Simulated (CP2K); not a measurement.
The system is RuN.

```
Ru N
1.0
     3.46120    0.00000    0.00000
     1.73060    2.99749    0.00000
     1.73060    0.99916    2.82606
Ru N
1 1
Cartesian
  0.0000 0.0000 0.0000
  1.7306 0.9992 0.7065
```

The cell comes from a database or a generator and needn't be the stable form of this composition.

Program: CP2K 2026.2. Alike in all runs: task band structure; no spin polarisation; cell as given; k mesh 9 × 9 × 9.

Question: Order these runs on this cell by their pressure, lowest first.
A. level PBEsol; potentials or basis POTENTIAL_UZH Ru GTH-PBE-q16, N GTH-PBE-q5; TZVP-MOLOPT-PBE-GTH basis; smearing fermi-dirac 0.05 eV; NGRIDS 4; points a segment of the path (NPOINTS) 6; bands added on the path 4; CUTOFF of the grids 450 Ry
B. level r2SCAN; potentials or basis POTENTIAL_UZH Ru GTH-SCAN-q16, N GTH-SCAN-q5; TZVP-MOLOPT-SCAN-GTH basis; smearing fermi-dirac 0.01 eV; NGRIDS 5; points a segment of the path (NPOINTS) 6; bands added on the path 6; CUTOFF of the grids 675 Ry
C. level LDA; potentials or basis GTH_POTENTIALS Ru GTH-PADE-q16, N GTH-PADE-q5; TZVP-MOLOPT-PBE-GTH basis; smearing fermi-dirac 0.05 eV; NGRIDS 5; points a segment of the path (NPOINTS) 10; bands added on the path 4; CUTOFF of the grids 450 Ry

Answer: C (-44.2 GPa), A (-39.4 GPa), B (-34.8 GPa).

Caveats: the pressure on the cell as given is tens of GPa; the basis of atomic orbitals isn't converged, which shifts pressures, moduli and gaps; the potentials were made for another functional, which shifts forces and pressure (some runs).

Runs at the PBE level aren't shown here.

Wall time of the runs with 2 atoms in the input: PBEsol band structure, 43 s; LDA band structure, 43 s; r2SCAN band structure, 1.9 min. They ran on one thread of Arm Neoverse V2. Launch command: `OMP_NUM_THREADS=1 cp2k.psmp -i run_bands.inp -o run_bands.out`. Each time covers all that its run computed. The hosts were shared with other jobs.
